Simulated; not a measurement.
Structure optimisation: arsenic, simple cubic

Computed with DFT, BLYP, plane waves (420 eV) with PAW, scalar-relativistic. The PAW files were generated under PBE, with cores re-solved for the functional.

k-point mesh 12×12×12, Fermi-Dirac smearing 0.1 eV, no spin polarisation. Cell and atoms relax.

Starting structure:

```yaml
crystal:
  lattice:
    - [2.70374, 0.00000, 0.00000]
    - [0.00000, 2.70374, 0.00000]
    - [0.00000, 0.00000, 2.70374]
  atoms:
    - { symbol: As, position: [0.00000, 0.00000, 0.00000] }
```

Question: What cell does the relaxation end in?

Answer: Pm-3m with a = 2.813 Å; 22.27 Å³ per atom against 19.76 at the start (12.7 %).

Question: How much energy does the relaxation gain?

Answer: 66.4 meV per atom.

The BLYP relaxation behind this took 2.4 s of wall time on 2 threads (processor not recorded). The program was a development build.
